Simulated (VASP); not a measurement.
# The (1 0 0) face of YSb in VASP

How does the (1 0 0) face of YSb behave as a surface? The start is a cell from a database of measured crystal structures.

Program: VASP 6.6.1. Level of theory: PBEsol; plane waves and PAW (Sb, Y_sv), in the first sound run; inputs show where later runs differ. Results are calculated unless marked as measured.

Most raw output is cut from this account.

The database entry behind the starting cell differs from later determinations by our own check (about 0.5 % long), so it need not match the best structure at ambient conditions.

## Step 1: The structure

The structure is cubic, space group Fm-3m (No. 225). The conventional cell has a = 6.190 Å, b = 6.190 Å, c = 6.190 Å, α = 90.00°, β = 90.00°, γ = 90.00°. Nearest to Sb lie 6 Y at 3.10 Å. Nearest to Y lie 6 Sb at 3.10 Å. Farther neighbours are not listed.

## Step 2: The bulk reference

The surface energy counts from the bulk crystal, run with the slab's cutoff and functional on a dense mesh.

INCAR reads:

```
SYSTEM = YSb
PREC = Normal
ENCUT = 300
EDIFF = 1E-05
NELM = 120
ISMEAR = 0
SIGMA = 0.05
LREAL = .FALSE.
ALGO = Fast
GGA = PS
NBANDS = 14
LORBIT = 11
LWAVE = .FALSE.
LCHARG = .FALSE.
KPAR = 2
```

POSCAR reads:

```
YSb
1.0
    0.0000000000      3.0950000000      3.0950000000
    3.0950000000      0.0000000000      3.0950000000
    3.0950000000      3.0950000000      0.0000000000
Sb Y
1 1
Direct
    0.0000000000      0.0000000000      0.0000000000
    0.5000000000      0.5000000000      0.5000000000
```

KPOINTS reads:

```
Automatic mesh
0
Gamma
11 11 11
0 0 0
```

The projector-augmented-wave data sets are Sb and Y_sv (PBE family, release 64).

Command:

```console
> mpirun -np 2 vasp_std
```

Elapsed: 5 s, on 2 MPI ranks of Intel Xeon 6975P-C (Granite Rapids), shared host; peak memory 0.27 GiB; 8.7 s of CPU time.

The PAW data sets were made with PBE, which is usual practice but a small mismatch for other functionals.

Numbers from this step:

```
electronic cycles                               : 17
electrons                                       : 16
free energy (TOTEN)                             : -13.76 eV
energy at zero smearing                         : -13.76 eV
Fermi energy                                    : 5.058 eV
labelled metallic, from the levels on this mesh : yes
```

Energy at zero smearing: -13.76336 eV.

## Step 3: Surface relaxation

This step: PBEsol; plane waves and PAW (Y_sv, Sb) (VASP 6.6.1).

System of this step: YSb. The cell holds 8 atoms: 4 Y and 4 Sb. Its edges and angles: a = 4.377 Å, b = 4.377 Å, c = 24.285 Å, α = 90.0°, β = 90.0°, γ = 90.0°. It derives from YSb. The (1 0 0) slab of YSb, cut from the database cell. Vacuum lies along c.

The free atoms relax, while those held by selective dynamics keep their cut positions.

Edit INCAR of step 2 so:

```diff
@@ -10,3 +10,3 @@
 GGA = PS
-NBANDS = 14
+NBANDS = 40
 LORBIT = 11
@@ -15 +15,10 @@
 KPAR = 2
+IBRION = 2
+NSW = 40
+ISIF = 2
+EDIFFG = -0.03
+POTIM = 0.4
+MAXMIX = 40
+IDIPOL = 3
+LDIPOL = .TRUE.
+DIPOL = 0.5 0.5 0.5
```

POSCAR reads:

```
YSb
1.0
    4.3769909755      0.0000000000      0.0000000000
    0.0000000000      4.3769909755      0.0000000000
    0.0000000000      0.0000000000     24.2850000000
Y Sb
4 4
Selective dynamics
Direct
    0.0000000000      0.0000000000      0.3088326100  F F F
    0.5000000000      0.5000000000      0.4362775400  F F F
    0.0000000000      0.0000000000      0.5637224600  T T T
    0.5000000000      0.5000000000      0.6911673900  T T T
    0.5000000000      0.5000000000      0.3088326100  F F F
    0.0000000000      0.0000000000      0.4362775400  F F F
    0.5000000000      0.5000000000      0.5637224600  T T T
    0.0000000000      0.0000000000      0.6911673900  T T T
```

KPOINTS reads:

```
Automatic mesh
0
Gamma
6 6 1
0 0 0
```

Potentials, in the order of the species: Y_sv and Sb (PBE family, release 64).

Command:

```console
> mpirun -np 2 vasp_std
```

The job ended after 2.4 min (2 MPI ranks; peak memory 0.49 GiB; 4.7 min of CPU time).

The run keeps the 8 symmetry operations of its start, so it cannot find a distortion of lower symmetry.

Step by step:

| step | energy less that of the first step (eV) | largest force (eV/Å) |
| --- | --- | --- |
| 1 | 0.0000 | 0.7416 |
| 2 | -0.0244 | 0.5936 |
| 3 | -0.0557 | 0.3916 |
| 4 | -0.0642 | 0.2854 |
| 5 | -0.0725 | 0.1027 |
| 6 | -0.0725 | 0.0960 |
| 7 | -0.0734 | 0.0759 |
| 8 | -0.0752 | 0.0600 |
| 9 | -0.0741 | 0.1208 |
| 10 | -0.0755 | 0.0771 |
| 11 | -0.0763 | 0.0483 |
| 12 | -0.0765 | 0.0429 |
| 13 | -0.0765 | 0.0469 |
| 14 | -0.0767 | 0.0213 |

The atoms that moved most (Å):

```csv
atom,dx,dy,dz,length
Y4,0.000,0.000,-0.199,0.199
Sb7,0.000,0.000,-0.067,0.067
Y3,0.000,0.000,-0.021,0.021
Sb8,0.000,0.000,0.017,0.017
```

The relaxed structure:

```
Y Sb
1.0
     4.37699    0.00000    0.00000
     0.00000    4.37699    0.00000
     0.00000    0.00000   24.28500
Y Sb
4 4
Direct
  0.00000 0.00000 0.30883
  0.50000 0.50000 0.43628
  0.00000 0.00000 0.56286
  0.50000 0.50000 0.68295
  0.50000 0.50000 0.30883
  0.00000 0.00000 0.43628
  0.50000 0.50000 0.56097
  0.00000 0.00000 0.69187
```

Numbers from this step:

```
electronic cycles       : 129
electrons               : 64
free energy (TOTEN)     : -53.4416 eV
energy at zero smearing : -53.4399 eV
Fermi energy            : 0.6533 eV
dipole moment           : 0, 0, 0.03745 e·Å
```

The run ended after 14 ionic steps, 0.077 eV below its first step, once the forces on the free atoms met EDIFFG = -0.03.

Only the dipole across the slab is computed (IDIPOL = 3); zeros along the plane are no results.

VASP counts the dipole in electrons times Å, so a positive number points the physical dipole along −c.

## Step 4: Vacuum level and density of states

A static run writes the electrostatic potential without exchange and correlation (LVHAR), which is flat in the vacuum and gives the level to count from. The dipole correction cancels the field that unlike faces would set up across the vacuum.

INCAR reads:

```
SYSTEM = YSb
PREC = Normal
ENCUT = 300
EDIFF = 1E-06
NELM = 120
ISMEAR = 0
SIGMA = 0.05
LREAL = .FALSE.
ALGO = Fast
GGA = PS
NBANDS = 52
LORBIT = 11
LWAVE = .TRUE.
LCHARG = .TRUE.
IDIPOL = 3
LDIPOL = .TRUE.
DIPOL = 0.5 0.5 0.499
LVHAR = .TRUE.
LVACPOTAV = .TRUE.
LELF = .TRUE.
NEDOS = 1500
```

POSCAR reads:

```
YSb
1.0
    4.3769909755      0.0000000000      0.0000000000
    0.0000000000      4.3769909755      0.0000000000
    0.0000000000      0.0000000000     24.2850000000
Y Sb
4 4
Direct
    0.0000000000      0.0000000000      0.3088326100
    0.5000000000      0.5000000000      0.4362775400
    0.0000000000      0.0000000000      0.5628626757
    0.5000000000      0.5000000000      0.6829530631
    0.5000000000      0.5000000000      0.3088326100
    0.0000000000      0.0000000000      0.4362775400
    0.5000000000      0.5000000000      0.5609665700
    0.0000000000      0.0000000000      0.6918664872
```

KPOINTS is that of step 3.

KPOINTS_OPT reads:

```
Line mode
14
Line-mode
Reciprocal
  0.50000000   0.50000000   0.00000000 M
  0.00000000   0.00000000   0.00000000 GAMMA

  0.00000000   0.00000000   0.00000000 GAMMA
  0.00000000   0.50000000   0.00000000 X

  0.00000000   0.50000000   0.00000000 X
  0.50000000   0.50000000   0.00000000 M
```

Command:

```console
> mpirun -np 2 vasp_std
```

It took 93 s on 2 MPI ranks; peak memory 0.45 GiB.

Numbers from this step:

```yaml
electronic_cycles: 27
fermi_energy: 0.6547 eV
dos_at_the_fermi_level: 2.465 states/eV/cell
dipole_moment: 0, 0, 0.03685 e·Å
vacuum_levels: 4.756, 4.408 eV
work_functions_of_the_upper_and_lower_face: 4.101, 3.753 eV
```

The electronic bands at the labelled points (eV, zero at the Fermi level; # counts the bands kept):

| point | #13 | #14 | #15 | #16 | #17 | #18 | #19 | #20 |
| --- | --- | --- | --- | --- | --- | --- | --- | --- |
| M | -1.19 | -1.19 | -0.61 | -0.53 | 0.00 | 0.00 | 1.27 | 1.27 |
| 0.46 of the way | -1.52 | -1.21 | -0.93 | -0.80 | 0.48 | 1.55 | 1.80 | 2.23 |
| Γ | -0.38 | -0.04 | 0.00 | 0.00 | 0.46 | 0.46 | 0.46 | 0.94 |
| 0.54 of the way | -1.27 | -1.03 | -0.95 | -0.91 | 1.20 | 1.43 | 1.44 | 1.64 |
| X | -1.55 | -1.55 | -1.43 | -1.43 | 1.75 | 1.82 | 2.25 | 2.30 |
| 0.46 of the way | -1.49 | -1.48 | -1.21 | -1.06 | 0.99 | 0.99 | 1.77 | 1.80 |
| M | -1.19 | -1.19 | -0.61 | -0.53 | 0.00 | 0.00 | 1.27 | 1.27 |

Of the projections kept (Y, Sb), the largest for each band there; the rest of the weight can lie on other orbitals:

| point | #13 | #14 | #15 | #16 | #17 | #18 | #19 | #20 |
| --- | --- | --- | --- | --- | --- | --- | --- | --- |
| M | Sb 0.56 | Sb 0.56 | Sb 0.68 | Sb 0.69 | Y 0.89 | Y 0.89 | Y 0.83 | Y 0.83 |
| Γ | Y 0.95 | Y 0.95 | Sb 0.59 | Sb 0.59 | Sb 0.68 | Sb 0.68 | Y 0.95 | Y 0.96 |
| X | Y 0.54 | Y 0.50 | Y 0.50 | Y 0.54 | Y 0.97 | Y 0.96 | Y 0.99 | Y 0.98 |
| M | Sb 0.56 | Sb 0.56 | Sb 0.68 | Sb 0.69 | Y 0.89 | Y 0.89 | Y 0.83 | Y 0.83 |

The density of states has structure finer than the step of the table below, so its rows give means over 1 eV, whole bins alone (the curve runs from -12.0 to 7.69 eV). Peaks (eV: height): total -1.5: 17.9, 2.5: 19.4, 2.8: 17.4, 3.0: 19.1; Y s -3.3: 0.815, 2.5: 0.608, 2.8: 1.10, 3.0: 1.04; Y p -1.7: 1.12, 4.0: 1.14, 4.2: 1.44, 4.8: 1.97; Y d 2.5: 11.3, 2.8: 9.72, 3.0: 11.9, 3.4: 10.4; Sb s -8.9: 3.04, -8.5: 9.17, -8.3: 8.64.

The density of states by energy, zero at the Fermi level; means over each step; values in states/eV/cell:

```
energy (eV)  total      Y s      Y p     Y d     Sb s     Sb p
        -11      0        0        0       0        0        0
        -10  0.139  0.00717  0.00157  9.4e-5   0.0646   1.8e-4
         -9   4.18   0.0836    0.128  0.0834     2.20  0.00641
         -8   3.72   0.0168    0.123   0.101     2.08  0.00296
         -7      0        0        0       0        0        0
         -6      0        0        0       0        0        0
         -5      0        0        0       0        0        0
         -4  0.829   0.0823   0.0167  0.0535  0.00676    0.161
         -3   6.00    0.398    0.351   0.460   0.0896     1.27
         -2   8.11    0.104    0.609    1.30   0.0276     1.96
         -1   8.50   0.0337    0.451    1.59   0.0173     2.18
          0   1.23  0.00221   0.0535   0.350   2.9e-4    0.214
          1   4.11   0.0636   0.0553    1.84   0.0137    0.199
          2   8.93    0.197    0.157    4.82   0.0581    0.214
          3   14.8    0.618    0.311    8.79    0.164    0.468
          4   8.78    0.207    0.710    4.22    0.207    0.470
          5   2.54   0.0324    0.409   0.744    0.141    0.108
          6      0        0        0       0        0        0
```

The planar average of the electrostatic potential oscillates, so the rows of the table below give means over windows of 1 Å about each position, cut where the curve ends. Its maxima inside the range that stand out by 2 % of the span (Å: eV): 9.0: 2.21, 12.1: 2.02, 15.2: 1.92. Its minima: 7.5: -13.9, 10.6: -14.0, 13.6: -14.0, 16.8: -13.7.

Zero at the Fermi level. The planar average of the electrostatic potential by height; means over each step:

| height (Å) | planar average of the electrostatic potential (eV) |
| --- | --- |
| 0 | 3.78 |
| 1 | 3.75 |
| 2 | 3.75 |
| 3 | 3.75 |
| 4 | 3.74 |
| 5 | 3.57 |
| 6 | 1.89 |
| 7 | -8.46 |
| 8 | -8.32 |
| 9 | 1.42 |
| 10 | -7.05 |
| 11 | -9.57 |
| 12 | 1.07 |
| 13 | -6.53 |
| 14 | -10.1 |
| 15 | 0.863 |
| 16 | -4.96 |
| 17 | -11.0 |
| 18 | 0.948 |
| 19 | 3.82 |
| 20 | 4.08 |
| 21 | 4.10 |
| 22 | 4.10 |
| 23 | 4.10 |
| 24 | 4.06 |

Density of states in the PAW spheres, an atom over height of the layer and energy from the Fermi level.

Values in states/eV, 22 rows by 6 columns, each cell a mean:
```
0.14 0.14 0.05 0.25 0.22 0.08
0.05 0.03 0.00 0.06 0.07 0.05
0.19 0.13 0.10 0.12 0.21 0.22
0.34 0.28 0.30 0.27 0.30 0.38
0.74 0.59 0.51 0.72 0.75 0.94
0.90 0.93 0.79 0.80 0.90 0.87
0.51 0.62 0.74 0.66 0.51 0.44
0.16 0.14 0.17 0.14 0.13 0.13
0.37 0.38 0.45 0.35 0.37 0.35
0.22 0.37 0.43 0.34 0.23 0.19
0.12 0.22 0.27 0.21 0.10 0.08
0.03 0.07 0.08 0.07 0.03 0.02
0.00 0.00 0.00 0.00 0.00 0.00
0.00 0.00 0.00 0.00 0.00 0.00
0.00 0.00 0.00 0.00 0.00 0.00
0.00 0.00 0.00 0.00 0.00 0.00
0.00 0.00 0.00 0.00 0.00 0.00
0.00 0.00 0.00 0.00 0.00 0.00
0.00 0.00 0.00 0.00 0.00 0.00
0.00 0.00 0.00 0.00 0.00 0.00
0.00 0.00 0.00 0.00 0.00 0.00
0.00 0.00 0.00 0.00 0.00 0.00
```
Columns: height of the layer (Å) from 7.5 to 16.8 (not evenly spaced); rows upwards: energy from the Fermi level (eV) from -7.9 to 0.5.

Force by atom:

```
atom  x (eV/Å)  y (eV/Å)  z (eV/Å)   size
  Y1     0.000     0.000     0.764  0.764
  Y2     0.000     0.000    -0.110  0.110
  Y3     0.000     0.000     0.000  0.000
  Y4     0.000     0.000    -0.004  0.004
 Sb5     0.000     0.000    -0.406  0.406
 Sb6     0.000     0.000    -0.227  0.227
 Sb7     0.000     0.000    -0.021  0.021
 Sb8     0.000     0.000     0.005  0.005
```

Electrostatic potential energy in the ca plane at fractional y = 0.000, with atoms of Y and Sb within 0.2 Å of it. With pseudopotentials it is smooth inside the atoms' cores, unlike the true potential.

Ten even steps from '0' (-41 eV) to '9' (5 eV), each cell a mean:
```
99999999999999998764334688710000788643346888
99999999999999999865555789850004898755557898
99999999999999999887667899986568999876678999
99999999999999999998888999999999999988889999
99999999999999999999999999999999999999999999
99999999999999999999999999999999999999999999
99999999999999999999999999999999999999999999
99999999999999999999999999999999999999999999
99999999999999999988778899998789999887788999
99999999999999999876556789873136898765567899
99999999999999998765445688820002788654456898
99999999999999998754334678700000688643346787
```
Columns run along c (16.0 Å, from fractional 0.00 to 0.66 of the cell; values clipped at the 3rd and 97th percentile), rows up along a (4.4 Å). Atoms in or near the plane, at fractional coordinates: Y at (0.31, 0.00), Y at (0.56, 0.00), Sb at (0.44, 0.00).

ELF in the ca plane at fractional y = 0.000, with atoms of Y and Sb within 0.2 Å of it. It is the smooth field of the valence electrons, not physical close to the nuclei.

Values, 7 rows by 16 columns, each cell a mean:
```
0.00 0.00 0.00 0.00 0.00 0.01 0.33 0.68 0.42 0.70 0.67 0.77 0.38 0.66 0.52 0.56
0.00 0.00 0.00 0.00 0.01 0.03 0.07 0.29 0.12 0.55 0.79 0.74 0.21 0.27 0.16 0.44
0.00 0.00 0.00 0.00 0.01 0.07 0.14 0.14 0.10 0.24 0.52 0.41 0.12 0.11 0.10 0.21
0.00 0.00 0.00 0.00 0.01 0.08 0.20 0.23 0.14 0.13 0.28 0.21 0.11 0.18 0.15 0.13
0.00 0.00 0.00 0.00 0.01 0.05 0.10 0.11 0.08 0.35 0.67 0.56 0.14 0.09 0.08 0.29
0.00 0.00 0.00 0.00 0.00 0.02 0.13 0.49 0.22 0.63 0.78 0.78 0.26 0.45 0.29 0.50
0.00 0.00 0.00 0.00 0.00 0.01 0.41 0.68 0.48 0.72 0.59 0.76 0.43 0.67 0.58 0.57
```
Columns run along c (16.0 Å, from fractional 0.00 to 0.66 of the cell), rows up along a (4.4 Å). Atoms in or near the plane, at fractional coordinates: Y at (0.31, 0.00), Y at (0.56, 0.00), Sb at (0.44, 0.00).

Valence density in the ca plane at fractional y = 0.000, with atoms of Y and Sb within 0.2 Å of it. It is the smooth field of the valence electrons, not physical close to the nuclei.

Ten steps, logarithmic in the rise over the least value, from '0' (-0.3 e/Å³) to '9' (4.5 e/Å³), each cell a mean:
```
44444444444444444568998655554345555689986555
44444444444444444457887555555555555578875555
44444444444444444445665444555555544456654445
44444444444444444444554444455555444444444444
44444444444444444444444444444444444444444444
44444444444444444444444444444444444444444444
44444444444444444444444444444444444444444444
44444444444444444444444444445554444444444444
44444444444444444445555444555555544455554445
44444444444444444456776545555555554567765455
44444444444444444468998655555455555689986555
44444444444444444579998755554035555789997555
```
Columns run along c (16.0 Å, from fractional 0.00 to 0.66 of the cell), rows up along a (4.4 Å). Atoms in or near the plane, at fractional coordinates: Y at (0.31, 0.00), Y at (0.56, 0.00), Sb at (0.44, 0.00).

The density of states holds every band computed, so its fall toward the upper end of the range is no gap.

The map of layer states is cut here 0.5 eV above the Fermi level, so it leaves out the states above that.

The vacuum level lies 4.10 eV above the Fermi level at the upper face; the two faces differ by 0.35 eV, the step that the slab's dipole of 0.037 e·Å makes.

VASP counts the dipole in electrons times Å, so a positive number points the physical dipole along −c.

The program found no field-free point at its default tolerance, but its printed level agrees with the flat part of the planar average.

On this mesh the fine structure of the density of states is sampling noise, and high empty states may be cut by the number of bands.

## Step 5: Tunnelling image, filled states within 1.5 eV

A partial density over this window, at constant height above the top atom, is the Tersoff-Hamann picture of a tunnelling image.

INCAR reads:

```
SYSTEM = YSb
PREC = Normal
ENCUT = 300
EDIFF = 1E-05
NELM = 120
ISMEAR = 0
SIGMA = 0.05
LREAL = .FALSE.
ALGO = Fast
GGA = PS
NBANDS = 52
LWAVE = .FALSE.
LCHARG = .FALSE.
ISTART = 1
LPARD = .TRUE.
NBMOD = -3
EINT = -1.5 0
LSEPB = .FALSE.
LSEPK = .FALSE.
```

POSCAR is that of step 4.

KPOINTS is that of step 4.

The WAVECAR or CHGCAR of an earlier step is read.

Command:

```console
> mpirun -np 2 vasp_std
```

It took 1.8 s on 2 MPI ranks.

Local density of states in the window along a and b. Constant height, 2.5 Å above the top atom.

Ten even steps from '0' (0.78 × 1e-3 e/Å³) to '9' (4.85 × 1e-3 e/Å³), each cell a mean:
```
999887654332211111223455678999
998877654332211111223445677899
888776544322111111223345567788
777665543322111111122334556677
666554433221111111112233445566
544443332211100000111223344445
333333222111000000011122233333
222222211110000000001111222222
222211111000000000000011111222
111111110000000000000001111111
111111100000000000000000111111
111111100000000000000001111111
211111111000000000000011111111
222222111100000000000111122222
333322221110000000011112223333
444433322111100000111222333444
555544332221110001112233444555
666655443221111111122334455666
877766544322111111122344566778
988876554332111111223345667888
999887654332211111223445678899
999887654332211111223455678999
```
Columns: along a (fractional) from 0 to 0.975; rows upwards: along b (fractional) from 0 to 0.975.

Partial charge density in the ca plane at fractional y = 0.000, with atoms of Y and Sb within 0.2 Å of it. It is the smooth field of the valence electrons, not physical close to the nuclei.

Values in Å⁻³, 7 rows by 16 columns, each cell a mean:
```
 0.00  0.00  0.00  0.00  0.00  0.00  0.02  0.06  0.04  0.06  0.02  0.06  0.05  0.06  0.05  0.10
 0.00  0.00  0.00  0.00  0.00  0.00  0.01  0.03  0.02  0.03  0.07  0.05  0.02  0.02  0.02  0.05
 0.00  0.00  0.00  0.00  0.00  0.00  0.01  0.02  0.01  0.01  0.03  0.02  0.01  0.02  0.01  0.02
 0.00  0.00  0.00  0.00  0.00  0.00  0.01  0.02  0.01  0.01  0.02  0.01  0.01  0.02  0.01  0.01
 0.00  0.00  0.00  0.00  0.00  0.00  0.01  0.02  0.01  0.02  0.04  0.03  0.01  0.02  0.01  0.02
 0.00  0.00  0.00  0.00  0.00  0.00  0.02  0.03  0.02  0.04  0.07  0.06  0.02  0.03  0.02  0.06
 0.00  0.00  0.00  0.00  0.00  0.00  0.02  0.07  0.04  0.07 -0.01  0.05  0.06  0.08  0.06  0.11
```
Columns run along c (16.0 Å, from fractional 0.00 to 0.66 of the cell), rows up along a (4.4 Å). Atoms in or near the plane, at fractional coordinates: Y at (0.31, 0.00), Y at (0.56, 0.00), Sb at (0.44, 0.00).

Shared out to the nearest atoms, the partial charge density (by size) has 65 % on Sb; its largest share on one atom is 22 % (Sb8), and it takes 6 of the 8 atoms to pass 80 %.

Between its 5th and 95th percentile the partial density varies by a factor of 4.8, which sets the contrast of the image.

(Continued in part 2 of 2.)

[Lines on the potential files, build, host, timing and source positions are cut from VASP's logs without a mark.]

[Logs are printed without paths, hosts, clocks, repeated set-up lines and the standing remarks that a program may print on its own settings, such as how far it seeks lower states.]

[Hosts, paths, dates, database ids (printed as entryN), source tags and the programs' standing remarks are cut or masked in the printed files.]

[In band tables of VASP the shares of atoms and orbitals are scaled to a sum of 1 inside the atoms' spheres.]

[Runs that stopped without an error message from VASP are left out.]
